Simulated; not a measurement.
# The Ba–Nb system

Level of theory: DFT PBE, scalar-relativistic, plane waves, PAW. All cells share a 420 eV cutoff and Γ-centred k meshes spaced at most about 0.3 Å⁻¹ (about 0.25 or finer for metals, 2π included). Spin is collinear in cells that carry moments; the others ran without spin or lost their moments.

Formation energies are uncorrected and refer to the elements' standard structures at the same level.

These are static total energies at zero pressure. The magnetic state reached may not be the lowest.

Database cells and invented structures were relaxed alike (other known phases may be missing); the table has the lowest at each composition. The lowest database cell of Ba (-0.001) lies slightly below the reference, and the hull starts from that value.

```csv
phase,lowest structure,reached from,V (Å³/atom),ΔE_f (eV/atom),above hull (eV/atom),gap on mesh (eV),sum of site moments (μB/atom)
Ba4Nb,I4/mmm (No. 139),PbF4 type (I4/mmm),50.7,0.612,0.613,0.00,0.25
Ba3Nb,P6_3/mmc (No. 194),Ni3Sn (D0_19) type (P6_3/mmc),40.9,0.873,0.875,0.00,-
Ba2Nb,Fm-3m (No. 225),fluorite type (Fm-3m),43.0,1.383,1.384,0.00,-
BaNb,P-6m2 (No. 187),tungsten carbide type (P-6m2),27.1,1.240,1.241,0.00,-
BaNb2,R-3m (No. 166),cadmium chloride type (R-3m),25.7,0.840,0.841,0.00,-
BaNb3,Pm-3n (No. 223),A15 type (Pm-3n),21.2,1.023,1.023,0.00,-
```

No compound lies below the elements; the nearest is Ba4Nb at 0.612 eV/atom.

Ba4Nb in this cell would release 0.61 eV/atom by parting into 80.0 % Ba + 20.0 % Nb (shares of atoms). BaNb2 in this cell would release 0.84 eV/atom by parting into 33.3 % Ba + 66.7 % Nb (shares of atoms). Ba3Nb in this cell would release 0.87 eV/atom by parting into 75.0 % Ba + 25.0 % Nb (shares of atoms). Some structure types and database cells were kept out of the candidates from the start, so a known form may be missing.
